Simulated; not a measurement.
## Simulated XPS, UPS and emission spectra of RbBr

What would valence photoemission of RbBr look like, and what sets its shape?

Method: DFT, PBE, plane-wave PAW, default files, scalar-relativistic, in the first sound run; inputs show where later runs differ.

The database entry behind the starting cell differs from later determinations by our own check (about 0.5 % short), so it need not match the best structure at ambient conditions.

**1. The starting structure**

The structure is cubic, space group Fm-3m (No. 225). Conventional cell: a = 6.854 Å, b = 6.854 Å, c = 6.854 Å, α = 90.00°, β = 90.00°, γ = 90.00°. Rb has 6 Br at 3.43 Å nearest. Nearest to Br lie 6 Rb at 3.43 Å. Farther neighbours and most contacts between anions are not listed.

**2. The base run**

The base run gives the projected DOS, from which the spectra are built. The DOS is taken on a denser mesh than the density.

Input file input.yaml:

```yaml
crystal:
  lattice:
    - [0.0, 3.427, 3.427]
    - [3.427, 0.0, 3.427]
    - [3.427, 3.427, 0.0]
  atoms:
    - { symbol: Rb, position: [0.0, 0.0, 0.0] }
    - { symbol: Br, position: [0.5, 0.5, 0.5] }
kpoints:
  mp_grid: { grid: [8, 8, 8] }
  band_path:
    path:
      - [[0.0, 0.0, 0.0], [0.5, 0.0, 0.5], [0.625, 0.25, 0.625]]
      - [[0.375, 0.375, 0.75], [0.0, 0.0, 0.0], [0.5, 0.5, 0.5], [0.5, 0.25, 0.75], [0.5, 0.0, 0.5]]
    npoints: 15
scf:
  occupations: { method: fermi_dirac, width: 0.02 }
  n_extra_bands: 8
hamiltonian:
  xc: pbe
  pseudopotentials: { kind: paw }
output:
  forces: true
  stress: true
  dos:
    projected: true
    de: 0.05
    e_range: [-36, 12]
    nscf_kmesh: { grid: [12, 12, 12] }
  fatbands: true
  write_density: true
  write_potential: true
  elf: true
  volumetric_format: npy
```

Command:

```
> dft run input.yaml --threads 2 --pin off --max-ram 4096MiB --backend cpu --events-out ev --progress --plain --runs-dir out
```

Numbers of over 12 decimals in the logs are rounded to 6 here.

The log of the run:

```text
scf.n_extra_bands = 8 over 8 filled bands (N_el = 16.0): the run solves 16 bands
Engine: dft, aarch64-unknown-linux-gnu
Pseudopotentials: kind: paw
Pseudopotential: Rb, paw, valence charge 9, recommended cutoff 420 eV (normal), Rb.paw
Pseudopotential: Br, paw, valence charge 7, recommended cutoff 420 eV (normal), Br.paw
Functional definition: PBE
  parameter kappa = 0.804
  parameter beta = 0.066725
  exchange = pbe_x(kappa = kappa, mu = beta*pi^2/3)
  correlation = pbe_c(beta = beta)
Crystal: 2 atoms, lattice volume = 80.496 Å³
Basis set: ecut = 420 eV, 1591 PW (Γ), exchange–correlation on 72×72×72 points (8 copies of the dense FFT grid, shifted against one another)
Bands: 16, of which v1, the nominal top of the filled ones, is band 8 counted from 1 (7 counted from 0)
Symmetry: 48 space group operations
Space group: Fm-3m (ITA 225), of the structure as read, at distance tolerance 4.3e-5 Å
k-points: 29 of 512
Non-local potential: Rb, projectors of the file, l = 0: 3, l = 1: 2, l = 2: 2
Non-local potential: Br, projectors of the file, l = 0: 2, l = 1: 2, l = 2: 2
PAW form: soft (Blöchl's): semilocal exchange-correlation on the pseudo side does not see the compensation charge
PAW one-centre angular grid: Rb, 110 points (default); XC on 64 Gauss nodes
PAW one-centre angular grid: Br, 110 points (default); XC on 64 Gauss nodes
Initial density: superposition of atomic densities (neutral atoms: chi_scale 0, normalization atom), corrected by the library's trained network
Initial wavefunctions: pseudopotential atomic-orbital guess
Functional: x = pbe(κ = 0.804, μ = 0.219515), c = pbe(β = 0.066725)
SCF iter   1: F=—  HF=-6054.053019 eV  |F-HF|=—  |Δ(HF+E_count)|=         —  Δρ=2.59e-4  dr2=9.24e-5  ethr=1.77e-3  ⟨swp⟩=8.9  Hψ=3161  notcnv=0
preconditioner: auto → none  [insulator: Δε(μ)=4.357 eV  Ē_g=14.812 eV  σ=0.020 eV  W_gap=1.00  n_scr=14 (ndim 8)  ℏωp=15.5 eV  f_vac=0.082  D(μ)=0.00/eV (n_scr^D=0)  ε∞_Penn≈2.1]
SCF iter   2: F=—  HF=-6054.053324 eV  |F-HF|=—  |Δ(HF+E_count)|=   3.05e-4  Δρ=7.97e-5  dr2=2.62e-6  ethr=5.77e-7  ⟨swp⟩=3.3  Hψ=1229  notcnv=0  defer=58
SCF iter   3: F=—  HF=-6054.053339 eV  |F-HF|=—  |Δ(HF+E_count)|=   1.53e-5  Δρ=3.73e-5  dr2=5.76e-7  ethr=1.64e-8  ⟨swp⟩=2.6  Hψ=624  notcnv=0  defer=58
iter 4 did not close the SCF: its close was put off for the readings that it lacked (scf_convergence_deferred on its scf_iter line)
SCF iter   4: F=-6054.053345 eV  HF=-6054.053345 eV  |F-HF|=5.47e-8  |Δ(HF+E_count)|=   5.91e-6  Δρ=3.75e-6  dr2=5.03e-9  ethr=3.60e-9  ⟨swp⟩=2.0  Hψ=603  notcnv=0  defer=58
iter 5 did not close the SCF: its close was put off for the readings that it lacked (scf_convergence_deferred on its scf_iter line)
SCF iter   5: F=-6054.053345 eV  HF=-6054.053345 eV  |F-HF|=1.00e-9  |Δ(HF+E_count)|=   6.03e-8  Δρ=5.78e-7  dr2=1.69e-10  ethr=3.14e-11  ⟨swp⟩=2.0  Hψ=611  notcnv=0  defer=58
SCF iter   6: F=-6054.053345 eV  HF=-6054.053345 eV  |F-HF|=2.18e-11  |Δ(HF+E_count)|=   1.12e-9  Δρ=1.35e-7  dr2=6.84e-12  ethr=1.05e-12  ⟨swp⟩=10.1  Hψ=2826  notcnv=0
SCF 1 converged in 6 iterations: F = -6054.053345 eV  dr2 = 6.84e-12
  greatest PAW one-centre occupation: 0.973 electrons in one spin orbital (limit 2), on the Rb atom at site 0 (counted from 0), in its partial waves of l = 0
NSCF: frozen V_eff on 92 k-points
NSCF: frozen V_eff on 72 k-points
SCF converged after 6 iterations
Free energy (F): -6054.053345 eV
Harris-Foulkes:  -6054.053345 eV  (|F-HF|=2.18e-11)
Internal energy: -6054.053345 eV  (E = F + TS)
E sigma→0 (E₀):  -6054.053345 eV
Fermi energy:    3.421356 eV
--- Per-component energies (eV) ---
  E_band       = -107.160187
  E_kinetic    = 327.414085
  E_local      = -799.827464  (includes V_loc(G=0)·N_el)
  E_nonlocal   = 243.417180
  E_hartree    = 206.208547
  E_xc         = -396.353331
  E_vxc        = -242.073553  (∫ρ·V_xc dr)
  E_paw        = -4864.572913  (= ΣΔE_a)
  E_vpaw       = -48.507516  (= ΣTr[D̂ρ^β])
  E_aug_tail   = -0.000001  (compensation charges beyond the density's cutoff)
  E_ewald      = -770.339449
  E_smearing   = -0.000000  (= −TS)
  E_closure    = 0.000000  (closes the sum)
  Σ components = -6054.053345   (vs F -6054.053345, Δ=0.00e0)
--- Forces (eV/Å), atoms counted from 1 ---
  atom   1  Rb    -0.00000000    -0.00000000    -0.00000000
  atom   2  Br     0.00000000    -0.00000000     0.00000000
  max |Σ_I F_I| component: 1.87e-29 eV/Å
--- Stress (GPa, compression-positive) ---
        1.001098      -0.000000      -0.000000
       -0.000000       1.001098       0.000000
        0.000000       0.000000       1.001098
  P = ⅓ Tr σ = 1.0011 GPa (10.011 kbar)
--- Band table (eV; the first three rows and the last of 29) ---
  k-point 0: bands = [... 4 lower, -7.2697, 1.2197, 1.2197, 1.2197, 5.5846, 8.5027, 8.5027, 8.5027, ... 4 higher]
  k-point 1: bands = [... 4 lower, -7.2626, 1.0349, 1.1639, 1.1639, 5.9624, 8.4063, 8.6885, 8.6885, ... 4 higher]
  k-point 2: bands = [... 4 lower, -7.2457, 0.6600, 1.0352, 1.0352, 6.8534, 8.3696, 9.2233, 9.2233, ... 4 higher]
  k-point 28: bands = [... 4 lower, -7.2511, 0.7280, 0.8731, 0.8731, 8.3028, 8.3028, 9.4864, 9.8402, ... 4 higher]
```

Elapsed: 5.5 s, on 2 threads of Arm Neoverse V1, shared host; peak memory 0.34 GiB.

Numbers from this step:

* free energy: -6054.0533 eV
* Fermi energy: 3.421 eV
* symmetry operations: 48
* pressure: 1.001 GPa
* gap on the k-mesh: 4.365 eV
* zero of energy: valence-band maximum
* share of occupied states in no projected shell: 0.0033 of the occupied states in the window
* gap on the path: 4.365 eV
* least direct gap on the path: 4.365 eV
* valence top on path: 0 eV

Electronic bands along the path, in eV, zero at the valence-band maximum; v1 is the highest filled band, c1 the lowest empty one:

| point | v4 | v3 | v2 | v1 | c1 |
| --- | --- | --- | --- | --- | --- |
| Γ | -8.49 | 0.00 | 0.00 | 0.00 | 4.37 |
| 0.47 of the way | -8.48 | -0.58 | -0.09 | -0.09 | 5.59 |
| X | -8.56 | -0.47 | -0.16 | -0.16 | 5.61 |
| 0.47 of the way | -8.55 | -0.46 | -0.25 | -0.19 | 5.79 |
| U | -8.52 | -0.49 | -0.41 | -0.26 | 6.35 |
| jump to K | -8.52 | -0.49 | -0.41 | -0.26 | 6.35 |
| 0.47 of the way | -8.46 | -0.71 | -0.29 | -0.17 | 6.19 |
| Γ | -8.49 | 0.00 | 0.00 | 0.00 | 4.37 |
| 0.53 of the way | -8.46 | -0.61 | -0.20 | -0.20 | 5.76 |
| L | -8.44 | -0.99 | -0.35 | -0.35 | 6.82 |
| 0.47 of the way | -8.47 | -0.79 | -0.35 | -0.33 | 6.96 |
| W | -8.47 | -0.49 | -0.35 | -0.35 | 7.08 |
| 0.47 of the way | -8.51 | -0.44 | -0.35 | -0.23 | 6.07 |
| X | -8.56 | -0.47 | -0.16 | -0.16 | 5.61 |

Of the projections kept (Rb s, Rb p, Br s, Br p, not projected), the largest for each band there; the rest of the weight can lie on other orbitals:

| point | v4 | v3 | v2 | v1 | c1 |
| --- | --- | --- | --- | --- | --- |
| Γ | Rb p 0.99 | Br p 0.99 | Br p 0.99 | Br p 0.99 | Rb s 0.79 |
| X | Rb p 0.98 | Br p 0.96 | Br p 0.98 | Br p 0.98 | not projected 1.00 |
| U | Rb p 0.98 | Br p 0.94 | Br p 0.96 | Br p 0.98 | not projected 0.92 |
| K | Rb p 0.98 | Br p 0.94 | Br p 0.96 | Br p 0.98 | not projected 0.92 |
| Γ | Rb p 0.99 | Br p 0.99 | Br p 0.99 | Br p 0.99 | Rb s 0.79 |
| L | Rb p 0.96 | Br p 0.83 | Br p 0.98 | Br p 0.98 | not projected 1.00 |

The electronic bands as a text plot (rows in eV, shown from -8.0 to 7.1 only):

```
    6.8 |                 ++++++               +++++++++++++
    6.1 |      +++      ++      +            ++             +++
    5.5 |     +   ++++++         ++        ++                  ++
    4.9 |  +++                     ++    ++
    4.3 |++                          ++++
    3.6 |
    3.0 |
    2.4 |
    1.7 |
    1.1 |
    0.5 |
   -0.1 |********************************************************
   -0.8 |     ********** *********          ****************   **
   -1.4 |
   -2.0 |
   -2.7 |
   -3.3 |
   -3.9 |
   -4.5 |
   -5.2 |
   -5.8 |
   -6.4 |
   -7.1 |
   -7.7 |
         Γ           X  U|K            Γ         L        W     X
```

The DOS has structure finer than the step of the table below, so its rows give means over 2 eV, whole bins alone (the curve runs from -25.9 to 10.6 eV). Peaks (eV: height): total -24.4: 20, -12.2: 19.7, -8.5: 29.0, -0.3: 15.4; Rb 4p -8.5: 28.5; Br 4p -0.7: 5.21, -0.3: 15.0; Br 4s -12.2: 18.2; Rb 5s -12.2: 1.22, -0.7: 0.476, 6.9: 0.735, 7.4: 1.03.

* holds the states left over by the projection beside any projected weight of its own. DOS against E, zero at the valence-band maximum; means over each step; values in states/eV/cell:

| E (eV) | total | Rb 4p | Br 4p | Br 4s | Rb 5s | Rb 5p* | Rb 4s |
| --- | --- | --- | --- | --- | --- | --- | --- |
| -24 | 1.000 | 0 | 0.00296 | 1.4e-4 | 0.00685 | 0 | 0.990 |
| -22 | 0 | 0 | 0 | 0 | 0 | 0 | 0 |
| -20 | 0 | 0 | 0 | 0 | 0 | 0 | 0 |
| -18 | 0 | 0 | 0 | 0 | 0 | 0 | 0 |
| -16 | 0 | 0 | 0 | 0 | 0 | 0 | 0 |
| -14 | 0 | 0 | 0 | 0 | 0 | 0 | 0 |
| -12 | 1.00 | 0.0159 | 2.5e-4 | 0.922 | 0.0612 | 0 | 0 |
| -10 | 0 | 0 | 0 | 0 | 0 | 0 | 0 |
| -8 | 3.00 | 2.95 | 0.0278 | 0.0201 | 0.00524 | 4.5e-4 | 0 |
| -6 | 0 | 0 | 0 | 0 | 0 | 0 | 0 |
| -4 | 0 | 0 | 0 | 0 | 0 | 0 | 0 |
| -2 | 0.00642 | 0 | 0.00542 | 0 | 9.6e-4 | 3.6e-5 | 0 |
| 0 | 2.99 | 0 | 2.85 | 0.00316 | 0.0805 | 0.0554 | 0 |
| 2 | 0 | 0 | 0 | 0 | 0 | 0 | 0 |
| 4 | 0.0240 | 0 | 9.0e-4 | 0.00430 | 0.0183 | 5.4e-4 | 0 |
| 6 | 1.25 | 0 | 0.0363 | 0.0374 | 0.344 | 0.832 | 0 |
| 8 | 2.16 | 0 | 0.0384 | 0.00957 | 0.365 | 1.74 | 0 |

This run's widths, added to any smearing of the DOS itself: Gaussian 0.15 eV, Lorentzian 0.2 eV. Table of intensity by binding energy, zero at the valence-band maximum; values in % of the maximum within 13 eV:

| binding energy (eV) | 21.2 eV | 150 eV | 250 eV | 1486.7 eV | 9251.7 eV |
| --- | --- | --- | --- | --- | --- |
| 0 | 31.6 | 13.7 | 13.4 | 12.5 | 11.2 |
| 2 | 0.860 | 0.415 | 0.404 | 0.380 | 0.355 |
| 4 | 0.163 | 0.150 | 0.146 | 0.141 | 0.147 |
| 6 | 0.0672 | 0.267 | 0.263 | 0.261 | 0.279 |
| 8 | - | 5.56 | 5.55 | 5.55 | 5.60 |
| 10 | - | 0.780 | 0.752 | 0.749 | 0.894 |
| 12 | - | 17.1 | 13.2 | 12.7 | 34.1 |
| 14 | - | 0.221 | 0.181 | 0.177 | 0.389 |
| 16 | - | 0.0761 | 0.0652 | 0.0639 | 0.124 |
| 18 | - | 0.0524 | 0.0449 | 0.0440 | 0.0892 |
| 20 | - | 0.0598 | 0.0498 | 0.0488 | 0.114 |
| 22 | - | 0.144 | 0.116 | 0.113 | 0.303 |
| 24 | - | 5.20 | 4.12 | 4.03 | 11.5 |

Maxima picked by a test of local sharpness, so broad peaks and shoulders can be missing; peaks within 0.45 eV of a curve's cut are left out. Valence peaks, by row:

| photon energy (eV) | binding energy (eV) | height (% of the maximum within 13 eV) | main shell | its share (%) |
| --- | --- | --- | --- | --- |
| 21.2 | 0.2905 | 100 | Br 4p | 99.96 |
| 150 | 24.39 | 57.02 | Rb 4s | 99.8 |
| 150 | 12.19 | 40.8 | Br 4s | 97.75 |
| 150 | 8.541 | 100 | Rb 4p | 98.54 |
| 150 | 0.2905 | 43.31 | Br 4p | 99.69 |
| 250 | 24.39 | 45.17 | Rb 4s | 99.77 |
| 250 | 12.19 | 31.28 | Br 4s | 97.28 |
| 250 | 8.541 | 100 | Rb 4p | 98.75 |
| 250 | 0.2905 | 42.33 | Br 4p | 99.74 |
| 1487 | 24.39 | 44.14 | Rb 4s | 99.78 |
| 1487 | 12.19 | 30.31 | Br 4s | 97.24 |
| 1487 | 8.541 | 100 | Rb 4p | 98.81 |
| 1487 | 0.2905 | 39.59 | Br 4p | 99.73 |
| 9252 | 24.39 | 125.7 | Rb 4s | 99.89 |
| 9252 | 12.19 | 81.35 | Br 4s | 98.65 |
| 9252 | 8.541 | 100 | Rb 4p | 97.84 |
| 9252 | 0.2905 | 35.27 | Br 4p | 99.46 |

Shapes are the site's partial DOS without matrix elements, which overweights lines from ligand s bands. Table of intensity by emission energy less the core level's binding energy, zero at the valence-band maximum; read off at these points; values in % of the unpolarised maximum:

| emission energy less the core level's binding energy (eV) | Br K-beta valence | Br L3-N1 |
| --- | --- | --- |
| -25.50 | 0.332 | 0.191 |
| -25.00 | 0.368 | 0.211 |
| -24.50 | 0.398 | 0.234 |
| -24.00 | 0.403 | 0.250 |
| -23.50 | 0.392 | 0.265 |
| -23.00 | 0.383 | 0.286 |
| -22.50 | 0.383 | 0.313 |
| -22.00 | 0.389 | 0.345 |
| -21.50 | 0.400 | 0.383 |
| -21.00 | 0.415 | 0.427 |
| -20.50 | 0.433 | 0.479 |
| -20.00 | 0.453 | 0.542 |
| -19.50 | 0.475 | 0.618 |
| -19.00 | 0.500 | 0.711 |
| -18.50 | 0.528 | 0.827 |
| -18.00 | 0.558 | 0.974 |
| -17.50 | 0.591 | 1.16 |
| -17.00 | 0.627 | 1.42 |
| -16.50 | 0.668 | 1.76 |
| -16.00 | 0.712 | 2.24 |
| -15.50 | 0.762 | 2.95 |
| -15.00 | 0.817 | 4.07 |
| -14.50 | 0.880 | 5.95 |
| -14.00 | 0.950 | 9.48 |
| -13.50 | 1.03 | 17.2 |
| -13.00 | 1.12 | 37.1 |
| -12.50 | 1.23 | 81.5 |
| -12.17 | 1.31 | 99.8 |
| -12.00 | 1.36 | 93.2 |
| -11.50 | 1.50 | 47.4 |
| -11.00 | 1.69 | 21.1 |
| -10.50 | 1.92 | 11.2 |
| -10.00 | 2.23 | 6.99 |
| -9.50 | 2.64 | 5.07 |
| -9.00 | 3.11 | 4.56 |
| -8.50 | 3.47 | 4.57 |
| -8.00 | 3.66 | 3.29 |
| -7.50 | 3.82 | 2.11 |
| -7.00 | 4.11 | 1.52 |
| -6.50 | 4.59 | 1.19 |
| -6.00 | 5.28 | 0.975 |
| -5.50 | 6.21 | 0.818 |
| -5.00 | 7.48 | 0.700 |
| -4.50 | 9.21 | 0.608 |
| -4.00 | 11.6 | 0.535 |
| -3.50 | 15.1 | 0.478 |
| -3.00 | 20.3 | 0.433 |
| -2.50 | 28.4 | 0.401 |
| -2.00 | 41.0 | 0.390 |
| -1.50 | 60.0 | 0.423 |
| -1.00 | 83.4 | 0.536 |
| -0.50 | 99.1 | 0.569 |
| -0.37 | 100.0 | 0.537 |
| 0.00 | 93.2 | 0.413 |
| 0.50 | 71.1 | 0.294 |
| 1.00 | 49.1 | 0.238 |

Sums over each group's atoms; left-over states aren't shared out by site. Site centres, by row:

| group | element | shell | occupied states | centre of occupied part (eV) | centre up to the window's top (eV) |
| --- | --- | --- | --- | --- | --- |
| Rb1 | Rb | 4s | 1.98 | -24.39 | -24.39 |
| Rb1 | Rb | 5s | 0.3094 | -6.552 | 4.765 |
| Rb1 | Rb | 4p | 5.924 | -8.544 | -8.544 |
| Br2 | Br | 4s | 1.891 | -12.06 | -11.11 |
| Br2 | Br | 4p | 5.782 | -0.487 | -0.2504 |

Shapes are the site's partial DOS without matrix elements, which overweights lines from ligand s bands. Emission peaks, by row:

| line | energy (eV) | height (%) |
| --- | --- | --- |
| Br K-beta valence | -0.3905 | 100 |
| Br L3-N1 | -12.19 | 100 |

Broadened DOS, unweighted empty DOS against E, zero at the valence-band maximum; read off at these points:

E (eV), broadened DOS, unweighted empty DOS (states/eV/cell) and a bar:
```
     3.50       0.00 
     4.00       0.00 
     4.50       0.04 
     5.00       0.14 #
     5.50       0.34 ##
     6.00       1.02 #######
     6.50       2.01 ##############
     6.83       2.72 ##################
     7.00       2.61 ##################
     7.50       1.91 #############
     8.00       0.98 #######
     8.50       2.57 #################
     9.00       4.43 ##############################
     9.50       3.63 #########################
    10.00       2.28 ###############
```

Valence density in the ac plane of the conventional cell at fractional y = 0.000, with atoms of Rb and Br within 0.2 Å of it. It is the smooth field of the valence electrons, not physical close to the nuclei.

Ten even steps from '0' (0.0 e/Å³) to '9' (2.0 e/Å³), each cell a mean:
```
8951001452352000289
8620001245531000148
3200000123210000012
0000000001000000000
0000000000000000000
0000000000000000000
3210000023210000012
5421000268741000135
2541001598972000253
1441001696883001352
4531001489962000245
4310000146520000124
1100000011100000011
0000000000000000000
0000000000000000000
1000000011110000001
5310000134421000025
9830001354542000269
6951001441253000388
```
Columns run along a (6.9 Å), rows up along c (6.9 Å), edges of the conventional cell, whose origin can differ from the input's. Atoms in or near the plane, at fractional coordinates: Rb at (0.00, 0.00), Rb at (0.50, 0.50), Br at (0.50, 0.00), Br at (0.00, 0.50).

ELF in the ac plane of the conventional cell at fractional y = 0.000, with atoms of Rb and Br within 0.2 Å of it. It is the smooth field of the valence electrons, not physical close to the nuclei.

Ten even steps from '_' (0.01) to '@' (0.86), each cell a mean:
```
==%%@@++__==@@@@++..::%%@@**..::%%@@++
@@@@@@==__--%%@@@@##%%@@@@**....##@@@@
%%%%++..__::**%%@@@@@@@@%%==____--##%%
--::..____..--++**####**==::______..::
....__________..........__________....
##**++--________::::::..______::==****
@@@@%%**::__..++%%%%%%**--____==%%@@@@
##@@@@%%--__==@@@@@@@@@@**....**@@@@%%
..++@@%%--__++@@%%==**@@%%::..##@@%%::
__==@@@@--..**@@##..==@@%%::..##@@##..
==%%@@%%--__++@@@@##%%@@%%::..**@@@@++
@@@@@@##::__--##@@@@@@@@++__..++%%@@@@
@@%%##++..____--++**++==..____--**%%@@
==----..__________..__________..::--==
____________..::--------::____________
**++::____..++##%%@@%%%%**--____..==++
@@@@##::__--##@@@@@@@@@@%%++__..++@@@@
##@@@@++__--%%@@%%==++@@@@**..::%%@@%%
..##@@**__==@@@@==__..##@@##..--%%@@==
```
Columns run along a (6.9 Å), rows up along c (6.9 Å), edges of the conventional cell, whose origin can differ from the input's. Atoms in or near the plane, at fractional coordinates: Rb at (0.00, 0.00), Rb at (0.50, 0.50), Br at (0.50, 0.00), Br at (0.00, 0.50).

Electrostatic potential energy in the ac plane of the conventional cell at fractional y = 0.000, with atoms of Rb and Br within 0.2 Å of it. With pseudopotentials it is smooth inside the atoms' cores, unlike the true potential.

Values in eV, 10 rows by 16 columns, each cell a mean:
```
-75 -41  -5   4   6   4 -19 -54 -60 -35  -1   6   5   0 -23 -67
 -5   0   4   6   7   7   5   0  -1   3   6   7   6   5   1  -3
  5   6   7   7   7   6   6   5   5   5   6   7   7   7   6   6
-12  -1   5   7   6   4  -2 -12 -15  -5   2   5   7   6   2  -8
-69 -45  -3   6   5  -1 -31 -81 -87 -54  -7   4   6   3 -26 -64
-60 -35  -1   6   5   0 -23 -67 -75 -41  -5   4   6   4 -19 -54
 -1   3   6   7   6   5   1  -3  -5   0   4   6   7   7   5   0
  5   5   6   7   7   7   6   6   5   6   7   7   7   6   6   5
-15  -5   2   5   7   6   2  -8 -12  -1   5   7   6   4  -2 -12
-87 -54  -7   4   6   3 -26 -64 -69 -45  -3   6   5  -1 -31 -81
```
Columns run along a (6.9 Å; values clipped at the 3rd and 97th percentile), rows up along c (6.9 Å), edges of the conventional cell, whose origin can differ from the input's. Atoms in or near the plane, at fractional coordinates: Rb at (0.00, 0.00), Rb at (0.50, 0.50), Br at (0.50, 0.00), Br at (0.00, 0.50).

The spectra weight each projected shell by its atomic cross section (Dirac–Hartree–Slater) and angular factor, for unpolarised light with the analyser at 54.7° from the beam. Broadening, on top of any smearing of the DOS itself: a Gaussian of 0.15 eV and a Lorentzian of 0.2 eV plus 0 times the binding energy (full widths), Fermi edge at 20 K. Curves are cut 10 eV under the photon energy, above any shell that the free atom's threshold puts out of reach, or at the lower edge of the window: 7.4 eV at 21.2 eV, 25.9 eV at 150 eV, 25.9 eV at 250 eV, 25.9 eV at 1486.7 eV and 25.9 eV at 9251.7 eV. A star in tables and legends marks shells that hold the states left over by the projection (0.3 % of the filled ones), a stand-in for orbitals that the files don't project on. Dipole terms alone, which is rough above 3 keV; no background, satellites or final-state effects.

How the area divides among the shells (%):

| shell | 21.2 eV | 150 eV | 250 eV | 1486.7 eV | 9251.7 eV |
| --- | --- | --- | --- | --- | --- |
| Rb 4s | 0.0 | 20.3 | 17.5 | 17.6 | 33.3 |
| Rb 4p | 0.0 | 38.9 | 42.5 | 43.6 | 28.7 |
| Br 4s | 0.0 | 15.0 | 12.5 | 12.4 | 22.4 |
| Br 4p | 100.0 | 25.6 | 27.3 | 26.2 | 15.4 |

At this level the gap is 4.36 eV on the path.

(Continued in part 2 of 4.)

[Logs are printed without paths, hosts, clocks, repeated set-up lines and the standing remarks that a program may print on its own settings, such as how far it seeks lower states.]

[Hosts, paths, dates, database ids (printed as entryN), source tags and the programs' standing remarks are cut or masked in the printed files.]

[Maps of the electrostatic potential energy from the program leave out the sawtooth potential of an applied field or a dipole correction, so their vacuum need not be flat; work functions include it.]

[Peak lists hold at most the 14 tallest peaks of each spectrum; further lines can be left out.]
